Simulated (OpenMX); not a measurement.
The system is TePd.

```
Pd Te
1.0
     4.03477    0.00000    0.00000
    -2.01739    3.49422    0.00000
     0.00000    0.00000    3.93774
Pd Te
1 1
Cartesian
  0.0000 0.0000 0.0000
  2.0174 1.1647 1.9689
```

Measurements of this composition are mostly on another form, of space group No. 194.

Base run:

```yaml
Program: OpenMX 3.8.5
Functional: PBE
Dispersion: D4
Potentials_or_basis: OpenMX 2013 PBE set, Pd7.0-s3p2d2, Te7.0-s3p2d2f1, grid cutoff 500 Ry
k_mesh: 7 × 7 × 5
Occupations: fermi-dirac, width 0.05 eV
Spin: no spin polarisation
```

Its results: band gap on the k mesh none (metal or under the smearing width); pressure -12.6 GPa; largest force 0.005 eV/Å.

Task: The run is repeated on the same cell with these changes: dispersion from D4 to none. What comes out?

Result: Band gap on the k mesh none (metal or under the smearing width); pressure -10.0 GPa; largest force 0.005 eV/Å.

Dispersion adds attraction, which lowers the pressure at fixed volume and, as a term added to the energy, leaves the levels alone.

Caveats: the basis of atomic orbitals isn't converged, which shifts pressures, moduli and gaps; pairwise dispersion overbinds metals, which lowers pressure and volume (some runs).

Wall-clock times with 2 atoms in the input: PBE+D4 single point, 71 s; PBE single point, 73 s. They ran on one thread of Arm Neoverse V2. Each time covers all that its run computed. The hosts were shared, so the times are rough.
